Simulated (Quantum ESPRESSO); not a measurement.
The system is TiP.

```
Ti P
1.0
     0.00000    2.77530    2.77530
     2.77530    0.00000    2.77530
     2.77530    2.77530    0.00000
Ti P
1 1
Direct
  0.50000 0.50000 0.50000
  0.25000 0.25000 0.25000
```

The cell was built by a generator and needn't be a form met in nature.

Below is the output of Quantum ESPRESSO 7.5 for this cell. Logs are shortened: lines on timing, memory, paths and dates and some standing lists are left out, and cuts for length are marked.

```text
This program is part of the open-source Quantum ESPRESSO suite
     for quantum simulation of materials; please cite
[... 6 lines left out ...]
     using ibrav=0 with symmetry is DISCOURAGED, use correct ibrav instead

     K-points division:     npool     =       2
     Subspace diagonalization in iterative solution of the eigenvalue problem:
     a serial algorithm will be used

     G-vector sticks info
     --------------------
     sticks:   dense  smooth     PW     G-vecs:    dense   smooth      PW
     Sum        1069    1069    313                22995    22995    3719

     Using Slab Decomposition

     bravais-lattice index     =            0
     lattice parameter (alat)  =       7.4169  a.u.
     unit-cell volume          =     288.5070 (a.u.)^3
     number of atoms/cell      =            2
     number of atomic types    =            2
     number of electrons       =        17.00
     number of Kohn-Sham states=           15
     kinetic-energy cutoff     =      70.0000  Ry
     charge density cutoff     =     280.0000  Ry
     scf convergence threshold =      4.0E-10
     mixing beta               =       0.5000
     number of iterations used =            8  plain     mixing
     energy convergence thresh.=      1.0E-05
     force convergence thresh. =      4.0E-04
     press convergence thresh. =      3.0E-01
     Exchange-correlation= PBE
                           (   1   4   3   4   0   0   0)
     nstep                     =           40

     celldm(1)=   7.416924  celldm(2)=   0.000000  celldm(3)=   0.000000
     celldm(4)=   0.000000  celldm(5)=   0.000000  celldm(6)=   0.000000

     crystal axes: (cart. coord. in units of alat)
               a(1) = (   0.000000   0.707107   0.707107 )
               a(2) = (   0.707107   0.000000   0.707107 )
               a(3) = (   0.707107   0.707107   0.000000 )

     reciprocal axes: (cart. coord. in units 2 pi/alat)
               b(1) = ( -0.707107  0.707107  0.707107 )
               b(2) = (  0.707107 -0.707107  0.707107 )
               b(3) = (  0.707107  0.707107 -0.707107 )

     PseudoPot. # 1 for Ti read from file:
[... 584 lines left out ...]
     charge density cutoff     =     280.0000  Ry
     scf convergence threshold =      4.0E-10
     mixing beta               =       0.5000
     number of iterations used =            8  plain     mixing
     press convergence thresh. =      3.0E-01
     Exchange-correlation= PBE
                           (   1   4   3   4   0   0   0)

     celldm(1)=   7.416924  celldm(2)=   0.000000  celldm(3)=   0.000000
     celldm(4)=   0.000000  celldm(5)=   0.000000  celldm(6)=   0.000000

     crystal axes: (cart. coord. in units of alat)
               a(1) = (   0.000000   0.707149   0.707149 )
               a(2) = (   0.707149   0.000000   0.707149 )
               a(3) = (   0.707149   0.707149   0.000000 )

     reciprocal axes: (cart. coord. in units 2 pi/alat)
               b(1) = ( -0.707065  0.707065  0.707065 )
               b(2) = (  0.707065 -0.707065  0.707065 )
               b(3) = (  0.707065  0.707065 -0.707065 )

     PseudoPot. # 1 for Ti read from file:
     Ti_ONCV_PBE-1.2.upf
     Pseudo is Norm-conserving, Zval = 12.0
     Generated using ONCVPSP code by D. R. Hamann
     Using radial grid of  602 points,  6 beta functions with:
                l(1) =   0
                l(2) =   0
                l(3) =   1
                l(4) =   1
                l(5) =   2
                l(6) =   2

     PseudoPot. # 2 for P  read from file:
     P_ONCV_PBE-1.2.upf
     Pseudo is Norm-conserving, Zval =  5.0
     Generated using ONCVPSP code by D. R. Hamann
     Using radial grid of  602 points,  4 beta functions with:
                l(1) =   0
                l(2) =   0
                l(3) =   1
                l(4) =   1

     atomic species   valence    mass     pseudopotential
     Ti               12.00    47.86700     Ti( 1.00)
     P                 5.00    30.97380     P ( 1.00)

     24 Sym. Ops. (no inversion) found

   Cartesian axes

     site n.     atom                  positions (alat units)
         1        Ti     tau(   1) = (   0.7071486   0.7071486   0.7071486  )
         2        P      tau(   2) = (   0.3535743   0.3535743   0.3535743  )

     number of k points=    29  Fermi-Dirac smearing, width (Ry)=  0.0037
                       cart. coord. in units 2pi/alat
        k(    1) = (   0.0000000   0.0000000   0.0000000), wk =   0.0039062
        k(    2) = (   0.0883831   0.0883831  -0.0883831), wk =   0.0312500
        k(    3) = (   0.1767662   0.1767662  -0.1767662), wk =   0.0312500
        k(    4) = (   0.2651494   0.2651494  -0.2651494), wk =   0.0312500
        k(    5) = (  -0.3535325  -0.3535325   0.3535325), wk =   0.0156250
        k(    6) = (   0.1767662   0.0000000   0.0000000), wk =   0.0234375
[... 21 lines left out ...]
        k(   28) = (  -0.7070649   0.1767662  -0.0000000), wk =   0.0468750
        k(   29) = (  -0.7070649   0.3535325  -0.0000000), wk =   0.0234375

     Dense  grid:    22995 G-vectors     FFT dimensions: (  40,  40,  40)

     Initial potential from superposition of free atoms

     starting charge      16.8679, renormalised to      17.0000
     Starting wfcs are random

     Self-consistent Calculation

     iteration #  1     ecut=    70.00 Ry     beta= 0.50
     Davidson diagonalization with overlap
     c_bands:  4 eigenvalues not converged
     c_bands:  3 eigenvalues not converged
     c_bands:  2 eigenvalues not converged
     ethr =  1.00E-06,  avg # of iterations = 28.1
[... 242 lines left out ...]
          total   stress  (Ry/bohr**3)                   (kbar)     P=        0.18
   0.00000124  -0.00000000  -0.00000000            0.18       -0.00       -0.00
  -0.00000000   0.00000124  -0.00000000           -0.00        0.18       -0.00
  -0.00000000  -0.00000000   0.00000124           -0.00       -0.00        0.18

=------------------------------------------------------------------------------=
   JOB DONE.
=------------------------------------------------------------------------------=
```

Question: What input gives this log?

Answer: Relaxation of cell and atoms with PBE, no spin polarisation. The files as run (others can give the same):

pw.in
```
&CONTROL
  calculation = 'vc-relax'
  prefix = 'pwscf'
  outdir = './tmp'
  pseudo_dir = './pseudo'
  tprnfor = .true.
  tstress = .true.
  disk_io = 'low'
  nstep = 40
  forc_conv_thr = 0.0004
  etot_conv_thr = 1d-05
/
&SYSTEM
  ibrav = 0
  nat = 2
  ntyp = 2
  ecutwfc = 70
  nbnd = 15
  occupations = 'smearing'
  smearing = 'fd'
  degauss = 0.00367493
/
&ELECTRONS
  conv_thr = 4d-10
  electron_maxstep = 120
  mixing_beta = 0.5
/
&IONS
  ion_dynamics = 'bfgs'
/
&CELL
  cell_dynamics = 'bfgs'
  press = 0
  press_conv_thr = 0.3
/
ATOMIC_SPECIES
Ti    47.8670 Ti_ONCV_PBE-1.2.upf
P     30.9738 P_ONCV_PBE-1.2.upf
CELL_PARAMETERS angstrom
   0.0000000000    2.7753000000    2.7753000000
   2.7753000000    0.0000000000    2.7753000000
   2.7753000000    2.7753000000    0.0000000000
ATOMIC_POSITIONS angstrom
Ti     2.7753000000    2.7753000000    2.7753000000
P      1.3876500000    1.3876500000    1.3876500000
K_POINTS automatic
8 8 8 0 0 0
```

Potentials or basis: SG15 PBE 1.2.
Launch:
```bash
$ OMP_NUM_THREADS=1 mpirun -n 2 pw.x -nk 2 -in pw.in > pw.out
```

Cost: the PBE cell relaxation behind this (2 atoms in its input) needed 30 s (wall time) on 2 MPI ranks of Arm Neoverse V1. The host was shared with other jobs.
